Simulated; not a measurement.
## Cd started on a Ti site in rutile TiO2, 72 atoms, charge −1

All numbers come from an electronic-structure code (PAW, plane waves, no spin–orbit coupling) at the single k point (¼, ¼, ¼) without its symmetry partners. The atoms were relaxed with PBEsol in a fixed cell; other functionals are single points on those atoms unless said otherwise. The valence top and gap of the host come from its small cell on a dense mesh, with the band extrema sought between the mesh points, lined up by the mean potential, PBEsol gap 1.87 eV, r²SCAN gap 2.24 eV. The charge correction uses an assumed dielectric constant of 100.

Relaxed structure:

```cif
data_structure
_symmetry_space_group_name_H-M 'P 1'
_symmetry_Int_Tables_number 1
_cell_length_a 9.1828
_cell_length_b 9.1828
_cell_length_c 8.8166
_cell_angle_alpha 90.000
_cell_angle_beta 90.000
_cell_angle_gamma 90.000
_cell_volume 743.45
loop_
_atom_site_label
_atom_site_type_symbol
_atom_site_fract_x
_atom_site_fract_y
_atom_site_fract_z
_atom_site_occupancy
Ti1 Ti 0.99933 0.00011 0.00048 1
Ti2 Ti 0.99925 0.99968 0.33375 1
Ti3 Ti 0.99921 0.00025 0.66677 1
Ti4 Ti 0.00044 0.50076 0.00115 1
Ti5 Ti 0.00046 0.50035 0.33474 1
Ti6 Ti 0.99902 0.49921 0.66779 1
Ti7 Ti 0.50097 0.00063 0.99934 1
Ti8 Ti 0.50031 0.00019 0.33267 1
Ti9 Ti 0.49869 0.99946 0.66652 1
Ti10 Ti 0.49955 0.50038 0.99848 1
Ti11 Ti 0.49892 0.49997 0.66772 1
Ti12 Ti 0.24794 0.24782 0.16797 1
Ti13 Ti 0.24813 0.24766 0.49965 1
Ti14 Ti 0.24979 0.25032 0.83407 1
Ti15 Ti 0.25056 0.74995 0.16613 1
Ti16 Ti 0.25027 0.74972 0.50052 1
Ti17 Ti 0.24854 0.75063 0.83341 1
Ti18 Ti 0.74944 0.25127 0.16615 1
Ti19 Ti 0.74887 0.25099 0.50029 1
Ti20 Ti 0.74961 0.24966 0.83313 1
Ti21 Ti 0.75150 0.75109 0.16793 1
Ti22 Ti 0.75059 0.75125 0.49966 1
Ti23 Ti 0.74972 0.74956 0.83351 1
Cd1 Cd 0.49917 0.49975 0.33303 1
O1 O 0.15047 0.15104 0.99687 1
O2 O 0.14754 0.14855 0.33310 1
O3 O 0.15043 0.15109 0.66930 1
O4 O 0.14555 0.65529 0.99725 1
O5 O 0.15222 0.65128 0.33248 1
O6 O 0.14596 0.65504 0.66878 1
O7 O 0.65472 0.14610 0.99734 1
O8 O 0.65051 0.15299 0.33246 1
O9 O 0.65434 0.14659 0.66879 1
O10 O 0.65285 0.65368 0.00025 1
O11 O 0.66308 0.66324 0.33343 1
O12 O 0.65253 0.65331 0.66524 1
O13 O 0.34600 0.34655 0.00087 1
O14 O 0.33589 0.33588 0.33291 1
O15 O 0.34563 0.34615 0.66572 1
O16 O 0.34426 0.85322 0.99725 1
O17 O 0.34820 0.84698 0.33363 1
O18 O 0.34397 0.85367 0.66877 1
O19 O 0.85291 0.34470 0.99712 1
O20 O 0.84649 0.34876 0.33357 1
O21 O 0.85327 0.34439 0.66886 1
O22 O 0.84819 0.84862 0.99674 1
O23 O 0.85063 0.85135 0.33276 1
O24 O 0.84819 0.84851 0.66907 1
O25 O 0.09617 0.40185 0.16621 1
O26 O 0.09666 0.40200 0.49960 1
O27 O 0.10016 0.40464 0.83317 1
O28 O 0.09660 0.90273 0.16511 1
O29 O 0.09640 0.90259 0.50085 1
O30 O 0.09688 0.90237 0.83296 1
O31 O 0.60865 0.39398 0.14125 1
O32 O 0.60542 0.39090 0.52469 1
O33 O 0.59866 0.40053 0.83298 1
O34 O 0.59722 0.90253 0.16629 1
O35 O 0.59758 0.90329 0.49973 1
O36 O 0.59464 0.89920 0.83260 1
O37 O 0.40118 0.09642 0.16607 1
O38 O 0.40126 0.09696 0.49965 1
O39 O 0.40402 0.10054 0.83322 1
O40 O 0.39323 0.60899 0.14158 1
O41 O 0.39002 0.60578 0.52440 1
O42 O 0.39995 0.59924 0.83295 1
O43 O 0.90211 0.09716 0.16501 1
O44 O 0.90184 0.09687 0.50094 1
O45 O 0.90161 0.09724 0.83300 1
O46 O 0.90203 0.59773 0.16607 1
O47 O 0.90275 0.59801 0.49981 1
O48 O 0.89855 0.59508 0.83271 1
```

Chemical potentials μ are those of reference phases of the elements at zero temperature by the same functional (the usual solids, diamond for C, grey Sn, and the molecules H2, N2, O2, F2, Cl2, Br2 and S8).

```tsv
functional	E(defect) − E(host) − Σ nμ + q·E_VBM (eV)	monopole (eV)	alignment (eV)	formation energy at E_F = VBM (eV)	moment (μB)	wall time, shared host
PBEsol	9.45	0.02	-0.07	9.40	1.0	13 s on NVIDIA GB200 (relaxation)
```

Estimate the formation energy and moment that r²SCAN gives on these atoms.

10.17 eV at E_F = VBM (10.22 eV before the monopole term 0.02 eV and the alignment -0.07 eV), moment 1.0 μB.

r²SCAN one-electron levels near the gap (the ten most localised at most), from the host's valence top, not corrected for the charge's images:

```
level (eV)  spin  filling  atoms sharing it  element of the atom with most weight
     -0.27  down     1.00              19.6                                     O
     -0.14    up     1.00              45.9                                spread
      0.01  down     0.00              36.1                                spread
      2.46  down     0.00              19.0                                    Ti
      2.46  down     0.00              19.0                                    Ti
      2.47    up     0.00              13.8                                    Ti
      2.47    up     0.00              18.3                                    Ti
```

The charge may sit partly in a band of the host, at the cell's one k point and not at the band edge; then the formation energy is too high and the charge correction doesn't apply as it stands.

PBEsol tends to spread a hole over several anions where a hybrid would trap it on one, and single points on PBEsol atoms lack that distortion.

All elements are taken at their own reference at once; growth conditions shift these energies, within the limits that competing phases set.

One k point and a cell of this size can leave errors of several tenths of an eV in such numbers.

Replacing Ti with Cd is costly in both functionals, at 9.40 eV in PBEsol and 10.17 eV in r²SCAN with the Fermi level at the valence top. The main reason is chemical: Ti⁴⁺ is bound strongly to oxygen through ionic attraction and Ti 3d–O 2p covalency, whereas Cd²⁺, with its filled 4d shell, offers much weaker bonding. Cd²⁺ is also the larger ion, and the surrounding oxygens relax outwards to make room for it, at the price of strain in the neighbouring Ti–O bonds.

Divalent Cd on a tetravalent site is nominally a double acceptor, so the charge of −1 leaves one hole uncompensated. The moment of 1.0 μB in both functionals fits this count. The hole probably belongs to the O 2p valence states rather than to Cd, since oxidising Cd²⁺ would mean opening its closed 4d shell. With only one charge state computed, the acceptor transition levels remain undetermined.
